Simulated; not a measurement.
Al3BN2 under compression: one row to predict

The structure comes from a proposed guess, relaxed at this level; another structure or a mixture of phases may lie lower.

Computed with DFT PBE, scalar-relativistic, plane waves, PAW. The final run on the 6-atom cell used 420 eV, a Γ-centred 14×14×14 mesh, 0.10 eV smearing and no spin polarisation.

```yaml
crystal:
  lattice:
    - [-1.52046, 1.52046, 7.69843]
    - [1.52046, -1.52046, 7.69843]
    - [1.52046, 1.52046, -7.69843]
  atoms:
    - { symbol: Al, position: [0.75000, 0.25000, 0.50000] }
    - { symbol: Al, position: [0.10292, 0.60292, 0.50000] }
    - { symbol: Al, position: [0.39708, 0.89708, 0.50000] }
    - { symbol: B, position: [0.00000, 0.00000, 0.00000] }
    - { symbol: N, position: [0.67694, 0.67694, 0.00000] }
    - { symbol: N, position: [0.32306, 0.32306, 0.00000] }
```

The cell was set to several volumes, with shape and atoms relaxed at each where symmetry leaves them free. Pressure is positive in compression, and energies count from the lowest row. No row has a gap on its mesh.

| row | V (Å³/atom) | P (GPa) | ΔE (meV/atom) |
| --- | --- | --- | --- |
| 1 | 10.441 | 23.45 | 94.3 |
| 2 | 10.797 | 16.27 | 50.3 |
| 3 | 11.153 | ? | ? |
| 4 | 11.509 | 4.67 | 5.1 |
| 5 | 11.865 | -0.01 | 0.0 |
| 6 | 12.221 | -4.07 | 4.6 |
| 7 | 12.577 | -7.58 | 17.6 |
| 8 | 13.051 | -11.56 | 46.1 |

Question: Find B = −V·ΔP/ΔV from rows 4 and 6 and from rows 1 and 2, and from the two its slope B′ and its value B0 at zero pressure.

Answer: Rows 4 and 6 give −(11.509 + 12.221)/2 × (-4.07 − (4.67))/(12.221 − 11.509) = 145.6 GPa at a mean pressure of 0.30 GPa. Rows 1 and 2 give −(10.441 + 10.797)/2 × (16.27 − (23.45))/(10.797 − 10.441) = 214.2 GPa at a mean pressure of 19.86 GPa. So B′ = (214.2 − 145.6)/(19.86 − (0.30)) = 3.51 and B0 = 145.6 − 3.51 × (0.30) = 144.5 GPa. A third-order Birch–Murnaghan fit to all the energies gives B0 = 144.8 GPa and B′ = 3.7.

Question: Estimate the pressure and energy of row 3.

Answer: From row 5, V0 = 11.865 × (1 + (-0.01)/144.5) = 11.864 Å³/atom. Murnaghan's form P = (B0/B′)·[(V0/V)^B′ − 1] gives (144.5/3.51) × [(11.864/11.153)^3.51 − 1] = 9.97 GPa; the computed pressure is 10.06 GPa, so the estimate is off by -0.09 GPa. The work of compression from row 4, with the mean of the two pressures, gives ΔE = 5.1 + (9.97 + 4.67)/2 × (11.509 − 11.153)/160.2 × 1000 = 21.4 meV/atom (1 eV/Å³ = 160.2 GPa); the computed value is 21.3 meV/atom.

All volumes keep the k mesh of the relaxed cell. With its atoms moved at random it went lower on a coarse mesh, which no converged run confirmed.

Wall-clock times with 6 atoms in the input, where recorded: PBE cell relaxation (2 runs), 43 s to 3.3 min each; PBE fixed-volume relaxation (7 runs), 3.2 to 5.2 min each. They ran on one thread of Intel Xeon at 2.5 GHz (Skylake/Cascade Lake). Launch command: `dft run input.yaml --threads 1 --pin off --max-ram 2560MiB --backend cpu --events-out ev --progress --plain --runs-dir out`. Each time covers all that its run computed. The hosts were shared with other jobs. The program was a development build.
